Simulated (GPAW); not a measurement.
Crystal: DyN.

```
Dy N
1.0
     2.96240    0.00000    0.00000
     0.00000    2.96240    0.00000
     0.00000    0.00000    2.96240
Dy N
1 1
Cartesian
  0.0000 0.0000 0.0000
  1.4812 1.4812 1.4812
```

The cell comes from a database or a generator and needn't be the stable form of this composition.

Base run:

```yaml
Program: GPAW 26.7.0
Functional: PBE
Potentials_or_basis: GPAW PAW data sets (gpaw-data 1.2.1)
Cutoff: 600 eV
Basis: pw
k_mesh: 6 × 6 × 6
Occupations: gaussian, width 0.05 eV
Spin: collinear spin, ferromagnetic start
Starting_moments: "[5.0, 0.0] μB"
Hubbard_terms: Dy f U = 4 eV
```

Its results: band gap on the k mesh none (metal or under the smearing width); pressure 3.6 GPa; net moment 4.74 μB per cell; site moments Dy +4.69; N +0.01 μB.

Q: The run is repeated on the same cell with these changes: functional from PBE to r2SCAN; hubbard terms from Dy f U = 4 eV to none. What comes out?

A: Band gap on the k mesh none (metal or under the smearing width); pressure -6.3 GPa; net moment 5.05 μB per cell; site moments Dy +4.83; N +0.08 μB.

Several settings changed at once, so the effect can't be laid on one alone.

Caveats: the cutoff is short for stress and forces, so pressures can be off by a GPa or more; one-centre terms of the f shell are cut off; the magnetic or orbital state may not be the lowest; spin-orbit coupling is left out, which moves the levels of the heavy elements; the PAW data sets were made with another functional, which shifts forces and pressure a little (some runs); without U or exact exchange the f levels are misplaced, which can close gaps and shift moments and volumes (some runs).

Cost: of two timed runs behind this (inputs of 2 atoms), the shorter needed 77 s of wall time and the longer 4.4 min, on one thread of Intel Xeon at 2.5 GHz (Skylake/Cascade Lake). The hosts were shared with other jobs.
